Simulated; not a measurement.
# Calculated O-17 NMR of the central transition for WO3 at a changed volume

Cell: a diffraction structure from the COD, relaxed with PBE at fixed cell and then changed (volume scaled by 1.06).

Space group P6/mmm (No. 191); a = 7.4411, c = 3.9755 Å, γ = 120.00°.

| site | Wyckoff | site symmetry | x | y | z |
| --- | --- | --- | --- | --- | --- |
| W | 3f | mmm | 0.5000 | 0.0000 | 0.0000 |
| O4 | 3g | mmm | 0.5000 | 0.0000 | 0.5000 |
| O7 | 6l | mm2 | 0.2116 | 0.4231 | 0.0000 |

One atom of each set is listed.

Level of theory: DFT, PBE, plane waves and PAW (field gradients read without the response of the frozen cores, which leaves them typically 4 to 6 % off), scalar-relativistic, 420 eV cutoff, Γ-centred 4×4×6 k-points, Fermi–Dirac smearing 0.02 eV.

O-17 has I = 5/2 and Q = -25.58 mb (Pyykkö 2018); at 7.05 T its Larmor frequency is ν₀ = 40.7 MHz. Only the quadrupole interaction is simulated: positions count from each site's isotropic chemical shift, and J coupling is left out, as are shift anisotropy and dipolar coupling, which fast spinning averages.

(1) Give C_Q, η, the quadrupolar product P_Q = |C_Q|(1 + η²/3)^½, the second-order isotropic shift and the breadth of the pattern (fast magic-angle spinning) for each O site.

Answers

(1) 

```
site                first shell  C_Q (MHz)     η  P_Q (MHz)  δ_QIS (ppm)  breadth (kHz)
  O4  2 W at 1.99 Å, angle 180°      -3.32  0.00       3.32        -39.9           3.48
  O7  2 W at 1.93 Å, angle 150°      -1.79  0.15       1.79        -11.6           1.06
```

δ_QIS = −(ν_Q²/30ν₀²)[I(I+1) − 3/4](1 + η²/3) × 10⁶ ppm with ν_Q = 3|C_Q|/[2I(2I−1)]; it falls as 1/B₀² in ppm, and the breadth as 1/B₀ in kHz.

At O4 V_zz points along the line of its two bonds (within 1°). At O7 V_zz runs parallel to the line that joins its two neighbours (within 1°).

Without spin–orbit coupling the gradients at and beside W can be off by some per cent, at some sites by more. At this changed cell the PBE pressure is -9 GPa. The atoms aren't relaxed in the changed cell (largest force 0.6 eV/Å).

The run took 12 s of wall time (12 s of CPU time) and 0.53 GiB at its peak, on 1 thread of Intel Xeon Platinum 8259CL CPU @ 2.50GHz (Skylake/Cascade Lake) (x86_64; 16 cores open to the job, memory cap 3.0 GiB, no GPU), a shared host with a load of 0.3 a core.
